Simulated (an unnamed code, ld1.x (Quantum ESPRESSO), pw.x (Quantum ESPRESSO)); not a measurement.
## palladium: does the PAW potential hold in the solid?

Pd (Z = 46), PAW, made with ld1.x (Quantum ESPRESSO) 7.5 (LDA (PW92), scalar-relativistic). Core [Kr], reference 4d9.5 5s0 5p0 (charge +0.5). Waves: 5s (bound, empty): rcut 1.70, rcutus 2.00 bohr; 5s channel at 1.05 Ry: rcut 1.70, rcutus 2.00 bohr; 5p (bound, empty): rcut 2.75, rcutus 3.70 bohr; 5p channel at 1.45 Ry: rcut 2.75, rcutus 3.70 bohr; 4d (bound): rcut 1.15, rcutus 1.60 bohr; 4d channel at -0.15 Ry: rcut 1.15, rcutus 1.60 bohr. Local part: all-electron potential smoothed inside 1.25 bohr (lloc = -2). Core correction: Bessel-smoothed model core, default radius (core density twice the valence density). Augmentation charge: BESSEL, radius 1.10 bohr.

Atomic tests: configuration tests: 3 of 9 tests not solved or not reliable; lowest eigenvalue of the overlap operator: -0.04 (s channel); it is negative, so in a basis up to 400 Ry S is not positive definite.

Crystal test: diamond Pd in pw.x 7.5, no spin, 8³ k-points, Fermi–Dirac smearing 0.01 Ry, cutoffs 85/680 Ry. The lattice is a test structure that the element need not adopt, and mesh and smearing are coarse.

pw.x input:

```
&control
  calculation='scf', prefix='x', pseudo_dir='./', outdir='./tmp', tstress=.true., disk_io='low'
/
&system
  ibrav=0, nat=2, ntyp=1, ecutwfc=85, ecutrho=680, nbnd=18,
  occupations='smearing', smearing='fd', degauss=0.01
/
&electrons
  conv_thr=1e-09, mixing_beta=0.4, electron_maxstep=70
/
ATOMIC_SPECIES
Pd 1.0 Pd.UPF
CELL_PARAMETERS angstrom
  0.00000000 2.81033595 2.81033595
  2.81033595 0.00000000 2.81033595
  2.81033595 2.81033595 0.00000000
ATOMIC_POSITIONS crystal
Pd 0.0000 0.0000 0.0000
Pd 0.2500 0.2500 0.2500
K_POINTS automatic
8 8 8 0 0 0
```

```bash
pw.x < Pd.scf.in > Pd.scf.out
```

Task: How does the run end?

Result: Failed (cdiaghg: S matrix not positive definite). The atomic test gives a lowest overlap eigenvalue of -0.04 in the s channel. The largest radius (3.70 bohr) exceeds half the bond length (2.30 bohr), so the spheres overlap, which is one possible source of error among others. The ghost test of this file was not conclusive. Its overlap operator is not positive definite. Atomic configuration tests: 3 of 9 tests not solved or not reliable. The logarithmic derivative shows an extra or strongly shifted pseudo pole above the reference energy (p near 0.53 Ry). The log shows:

```
Message from routine setup:
     using ibrav=0 with symmetry is DISCOURAGED, use correct ibrav instead
     lattice parameter (alat)  =       7.5106  a.u.
     unit-cell volume          =     299.5721 (a.u.)^3
     number of electrons       =        20.00
     number of Kohn-Sham states=           18
     kinetic-energy cutoff     =      85.0000  Ry
     charge density cutoff     =     680.0000  Ry
     scf convergence threshold =      1.0E-09
     Exchange-correlation= SLA  PW   NOGX NOGC
     number of k points=    29  Fermi-Dirac smearing, width (Ry)=  0.0100
     iteration #  1     ecut=    85.00 Ry     beta= 0.40
     negative rho (up, down):  1.118E-02 0.000E+00
     total energy              =    -641.91610212 Ry
     estimated scf accuracy    <       6.58861529 Ry
     iteration #  2     ecut=    85.00 Ry     beta= 0.40
     negative rho (up, down):  9.386E-02 0.000E+00
     total energy              =    -642.99037300 Ry
     estimated scf accuracy    <       0.68988170 Ry
     iteration #  3     ecut=    85.00 Ry     beta= 0.40
     Error in routine cdiaghg (65):
     S matrix not positive definite
```
